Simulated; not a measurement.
# Si, hcp: geometry optimisation

Theory: DFT, PBE, plane waves (420 eV) with PAW, scalar-relativistic.

k-point mesh 13×13×7, Fermi-Dirac smearing 0.1 eV, no spin polarisation. Cell and atoms relax.

Starting structure:

```
CELL_PARAMETERS angstrom
2.76918 0.00000 0.00000
-1.38459 2.39818 0.00000
0.00000 0.00000 4.52207
ATOMIC_POSITIONS crystal
Si 0.33333 0.66667 0.25000
Si 0.66667 0.33333 0.75000
```

Task: What cell does the relaxation end in?

Result: P6_3/mmc with a = 2.701 Å, c = 4.554 Å (c/a = 1.686); 14.39 Å³ per atom against 15.02 at the start (-4.2 %).

Task: How much energy does the relaxation gain?

Result: 8.0 meV per atom.

Time and hardware: the PBE relaxation behind this (2 atoms in its input) took 18 s on one thread (processor not recorded). The program was a development build.
